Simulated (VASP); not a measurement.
# CoSi2 in VASP: work function with LDA

Aim: the work function of CoSi2 with LDA.

Everything below comes from runs of VASP 6.6.1. Logs are shortened: lines on timing, memory, paths and dates and some standing lists are left out, and cuts for length are marked.

### 1 The slab as given

The cell holds a slab with vacuum, 6 atoms: a = 3.821 Å, b = 3.821 Å, c = 30.287 Å, α = 90.00°, β = 90.00°, γ = 120.00°.

The cell was built by a generator and needn't be a form met in nature.

### 2 Work function, LDA

Contents of INCAR:

```
ALGO = Normal
DIPOL = 0.5 0.5 0.500
EDIFF = 1E-6
ENCUT = 520
GGA = CA
IDIPOL = 3
ISIF = 2
ISMEAR = 1
LASPH = T
LCHARG = T
LDIPOL = T
LELF = T
LREAL = F
LVACPOTAV = T
LVHAR = T
LWAVE = F
NELM = 150
PREC = Accurate
SIGMA = 0.1
```

Contents of KPOINTS:

```
k-points
0
Gamma
  10 10 1
```

Contents of POSCAR:

```
CoSi2                                   
1.0
    3.8205120900      0.0000000000      0.0000000000
   -1.9102560000      3.3086605700      0.0000000000
    0.0000000000      0.0000000000     30.2871184600
  Si              Co            
     4     2
Direct
     0.6666669999999968    0.3333330000000032    0.4301599802407691
     0.0000000000000000    0.0000000000000000    0.4749462857684504
     0.3333340000000007    0.6666659999999993    0.5250537142315496
     0.6666669999999968    0.3333330000000032    0.5698400197592308
     0.3333340000000007    0.6666659999999993    0.4505558667526919
     0.0000000000000000    0.0000000000000000    0.5494441332473081
```

Potentials or basis: VASP PAW LDA potentials, release 64 (Si, Co).

The run is started by

```bash
$ cat potpaw_LDA.64/Si/POTCAR potpaw_LDA.64/Co/POTCAR > POTCAR
$ mpirun -np 1 vasp_std > vasp.out
```

OUTCAR:

```text
EDIFF = 1E-6
   ENCUT = 520
   GGA = CA
   ISIF = 2
   ISMEAR = 1
   LASPH = T
   LREAL = F
   NELM = 150
   PREC = Accurate

 ion  position               nearest neighbor table
   1  0.667  0.333  0.430-   5 2.29   5 2.29   5 2.29   2 2.59   2 2.59   2 2.59
   2  0.000  0.000  0.475-   6 2.26   5 2.33   5 2.33   5 2.33   1 2.59   1 2.59   1 2.59   3 2.68
                             3 2.68   3 2.68
   3  0.333  0.667  0.525-   5 2.26   6 2.33   6 2.33   6 2.33   4 2.59   4 2.59   4 2.59   2 2.68
                             2 2.68   2 2.68
   4  0.667  0.333  0.570-   6 2.29   6 2.29   6 2.29   3 2.59   3 2.59   3 2.59
   5  0.333  0.667  0.451-   3 2.26   1 2.29   1 2.29   1 2.29   2 2.33   2 2.33   2 2.33
   6  0.000  0.000  0.549-   2 2.26   4 2.29   4 2.29   4 2.29   3 2.33   3 2.33   3 2.33

  LATTYP: Found a hexagonal cell.
 ALAT       =     3.8205120900
 C/A-ratio  =     7.9275023208

  Lattice vectors:

 A1 = (   3.8205120900,   0.0000000000,   0.0000000000)
 A2 = (  -1.9102560000,   3.3086605700,   0.0000000000)
 A3 = (   0.0000000000,   0.0000000000,  30.2871184600)

Analysis of symmetry for initial positions (statically):
=====================================================================
 Subroutine PRICEL returns:
 Original cell was already a primitive cell.

 Routine SETGRP: Setting up the symmetry group for a
 hexagonal supercell.

 Subroutine GETGRP returns: Found 12 space group operations
 (whereof  6 operations were pure point group operations)
 out of a pool of 24 trial point group operations.

The static configuration has the point symmetry C_3v.
 The point group associated with its full space group is D_3d.

Analysis of symmetry for dynamics (positions and initial velocities):
=====================================================================
 Subroutine PRICEL returns:
 Original cell was already a primitive cell.

 Routine SETGRP: Setting up the symmetry group for a
 hexagonal supercell.

 Subroutine GETGRP returns: Found 12 space group operations
 (whereof  6 operations were pure point group operations)
 out of a pool of 24 trial point group operations.

The dynamic configuration has the point symmetry C_3v.
 The point group associated with its full space group is D_3d.

 Subroutine INISYM returns: Found 12 space group operations
 (whereof  6 operations are pure point group operations),
 and found     1 'primitive' translations

----------------------------------------------------------------------------------------

                                     Primitive cell

  volume of cell :     382.8527
[... 95 lines left out ...]
   TEBEG  =    0.0;   TEEND  =   0.0 temperature during run
   PSTRESS=    0.0 pullay stress
   NELECT =      34.0000    total number of electrons
   NUPDOWN=      -1.0000    fix difference up-down
   EMIN   =  10.00;   EMAX   =-10.00  energy-range for DOS
   EFERMI =   0.00;   METHOD = LEGACY
   ISMEAR =     1;   SIGMA  =   0.10  broadening in eV -4-tet -1-fermi 0-gaus
   EFERMI_NEDOS =   21; number of points for ismear=-14 and -15
   IALGO  =     38    algorithm
   IMIX   =      4    mixing-type and parameters
     AMIX     =   0.40;   BMIX     =  1.00
     AMIX_MAG =   1.60;   BMIX_MAG =  1.00
  volume/ion in A,a.u.               =      63.81       430.60
  Fermi-wavevector in a.u.,A,eV,Ry     =   0.730394  1.380245  7.258374  0.533475
  Thomas-Fermi vector in A             =   1.822353
   LORBIT       =      0    0 simple, 1 ext, 2 COOP (PROOUT), +10 PAW based schemes
   GGA     = CA    functional components
   LHFCALC =     F    Hartree Fock is set to
   AEXX    =    0.0000 exact exchange contribution
   IVDW    =     0    specifies the selected vdW correction
   LEPSILON=     F    determine dielectric tensor
   LRPA    =     F    only Hartree local field effects (RPA)
 non-spin polarized calculation
 Methfessel and Paxton  Order N= 1 SIGMA  =   0.10
  energy-cutoff  :      520.00
  volume of cell :      382.85
 maximum number of plane-waves:     10371
   NGX = 15   NGY = 15   NGZ =113

 number of electron      33.9999997 magnetization

 dipolmoment           0.000000      0.000000     -0.000002 electrons x Angstroem

 Free energy of the ion-electron system (eV)
  ---------------------------------------------------
  ext. energy  EPLUGINS =         0.00000000
  ---------------------------------------------------
  free energy    TOTEN  =       -41.05966670 eV

  energy without entropy =      -41.05817990  energy(sigma->0) =      -41.05917110

 E-fermi :  -2.2530     XC(G=0):  -3.0133

 val. band max:       -2.2893292423   @ k =   0.4000   0.1000   0.0000
 cond. band min:      -2.2062100676   @ k =   0.2000  -0.0000   0.0000
 fundamental gap:      0.0831191748
 Fermi energy:        -2.2529581987

 k-point     1 :       0.0000    0.0000    0.0000
  band No.  band energies     occupation
      1     -14.8117      2.00000
      2     -12.7477      2.00000
      3      -9.0261      2.00000
      4      -6.2095      2.00000
      5      -6.2095      2.00000
      6      -5.9827      2.00000
[... 325 lines left out ...]
     20      -0.9228     -0.00000
     21       1.5831      0.00000

------------------------ aborting loop because EDIFF is reached ----------------------------------------

  FORCE on cell =-STRESS in cart. coord.  units (eV):
  Direction    XX          YY          ZZ          XY          YZ          ZX
  --------------------------------------------------------------------------------------
  -------------------------------------------------------------------------------------
  Total       -5.5174727     -5.5174728      0.0125988     -0.0000001      0.0000000      0.0000000
  in kB      -23.0897390    -23.0897396      0.0527241     -0.0000003      0.0000000      0.0000000
  external PRESSURE =     -15.3755849 kB  Pullay stress =       0.0000000 kB

 VOLUME and BASIS-vectors are now :
 -----------------------------------------------------------------------------
  energy-cutoff  :      520.00
  volume of cell :      382.85
      direct lattice vectors                 reciprocal lattice vectors
     3.820512090  0.000000000  0.000000000     0.261745016  0.151118550  0.000000000
    -1.910256000  3.308660570  0.000000000     0.000000000  0.302237107  0.000000000
     0.000000000  0.000000000 30.287118460     0.000000000  0.000000000  0.033017337

 POSITION                                       TOTAL-FORCE (eV/Angst)
 -----------------------------------------------------------------------------------
      1.91026      1.10289     13.02831        -0.000000      0.000000      0.006238
      0.00000      0.00000     14.38475         0.000000     -0.000000     -0.018789
      0.00000      2.20577     15.90236        -0.000000      0.000000      0.018789
      1.91026      1.10289     17.25881         0.000000     -0.000000     -0.006238
      0.00000      2.20577     13.64604        -0.000000      0.000000     -0.007371
      0.00000      0.00000     16.64108         0.000000     -0.000000      0.007371
 -----------------------------------------------------------------------------------
    total drift:                               -0.000108      0.000063      0.000341

  FREE ENERGIE OF THE ION-ELECTRON SYSTEM (eV)
  ---------------------------------------------------
  free  energy   TOTEN  =       -41.0596667043 eV

  energy  without entropy=      -41.0581798989  energy(sigma->0) =      -41.05917110

 vacuum level on the upper side and lower side of the slab         3.073         3.073
```

Wall time 2 min (1 thread of Intel Xeon 6975P-C (Granite Rapids), shared host); peak memory 0.39 GiB.

What came out:

```
Free energy                     : -41.0597 eV
Largest force                   : 0.019 eV/Å
Band gap on the k mesh          : none (metal or under the smearing width)
Work function of the upper face : 5.33 eV
Work function of the lower face : 5.33 eV
```

Forces in eV/Å, atoms in the order of the input:
```
Si   0.000  0.000  0.006
Si   0.000  0.000 -0.019
Si   0.000  0.000  0.019
Si   0.000  0.000 -0.006
Co   0.000  0.000 -0.007
Co   0.000  0.000  0.007
```

Levels at points of the mesh, in eV from the Fermi level:
```csv
k point,band 15,band 16,band 17,band 18,band 19,band 20
"(0.00, 0.00, 0.00)",0.78,0.78,2.13,2.37,2.51,2.54
"(0.50, 0.00, 0.00)",-1.37,-1.12,-0.84,-0.11,1.25,1.76
```

Spin polarisation is off, so any magnetic state and its effect on volume and gap are missing.
